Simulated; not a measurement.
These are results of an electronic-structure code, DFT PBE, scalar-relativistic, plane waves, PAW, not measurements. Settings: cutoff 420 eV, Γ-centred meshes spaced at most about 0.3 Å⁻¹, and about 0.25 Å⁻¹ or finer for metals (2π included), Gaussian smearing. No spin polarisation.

Each guess is relaxed in cell and atoms at zero pressure, on a coarse mesh first where it starts far from rest and then on a converged one. The steps can't lower the symmetry of the start, but it can rise. Energies are static (0 K, no zero-point motion).

Two unrelaxed guesses for AlCl5:

A.

```cif
data_structure
_symmetry_space_group_name_H-M 'F-43m'
_symmetry_Int_Tables_number 216
_cell_length_a 8.5111
_cell_length_b 8.5111
_cell_length_c 8.5111
_cell_angle_alpha 90.000
_cell_angle_beta 90.000
_cell_angle_gamma 90.000
_cell_volume 616.53
loop_
_atom_site_label
_atom_site_type_symbol
_atom_site_symmetry_multiplicity
_atom_site_Wyckoff_symbol
_atom_site_fract_x
_atom_site_fract_y
_atom_site_fract_z
_atom_site_occupancy
Al1 Al 4 a 0.00000 0.00000 0.00000 1
Cl1 Cl 16 e 0.62500 0.12500 0.87500 1
Cl2 Cl 4 d 0.25000 0.25000 0.75000 1
```

B.

```cif
data_structure
_symmetry_space_group_name_H-M 'P6mm'
_symmetry_Int_Tables_number 183
_cell_length_a 5.9299
_cell_length_b 5.9299
_cell_length_c 5.3792
_cell_angle_alpha 90.000
_cell_angle_beta 90.000
_cell_angle_gamma 120.000
_cell_volume 163.81
loop_
_atom_site_label
_atom_site_type_symbol
_atom_site_symmetry_multiplicity
_atom_site_Wyckoff_symbol
_atom_site_fract_x
_atom_site_fract_y
_atom_site_fract_z
_atom_site_occupancy
Al1 Al 1 a 0.00000 0.00000 0.16957 1
Cl1 Cl 3 c 0.50000 0.00000 0.05178 1
Cl2 Cl 2 b 0.33333 0.66667 0.54162 1
```

Question: Do they relax into the same structure? If not, which is lower?

Answer: No. B ends lower, by 196 meV/atom. A: F-43m at 25.7 Å³/atom → F-43m at 23.2 Å³/atom; B: P6mm at 27.3 Å³/atom → P6/mmm at 31.3 Å³/atom. Counting Cl atoms around Al (those within 1.25 times the shortest such distance or 1.15 times the sum of covalent radii; the shortest distance is added where it is long for a bond), the end of A has Al 16 from 3.4 Å and the end of B has Al 6 from 2.7 Å. End of A. Conventional cell: a = 8.228 Å. Al is surrounded by 16 Cl at 3.41–3.56 Å (long contacts); Cl on a site of symmetry 3m has 6 Cl at 2.89–2.92 Å, 3 Cl at 3.41 Å and 3 Al at 3.41 Å (long contacts); around Cl on a site of symmetry -43m lie 12 Cl at 3.41 Å and 4 Al at 3.56 Å (long contacts). End of B. Conventional cell: a = 5.407 Å, c = 7.426 Å. Al has 6 Cl at 2.70 Å; around Cl on a site of symmetry mmm lie 2 Al at 2.70 Å and 4 Cl at 2.70 Å; Cl on a site of symmetry -6m2 has 3 Cl at 3.12 Å (long contacts).

Ends held by symmetry can be saddle points. Neither end is the lowest form computed: that has space group P-62m (No. 189) and lies 0.88 eV/atom below the better end. Even the lowest of the cells shown lies +0.27 eV/atom against the elements. No dispersion correction is applied, so the spacing and binding between layers, chains or molecules are poorly described (P6/mmm), and this can change margins and order among such cells. A magnetic state wasn't ruled out in cells without spin, among them P6/mmm, F-43m. Some types were kept out of the candidates beforehand, so the set may lack a known form.
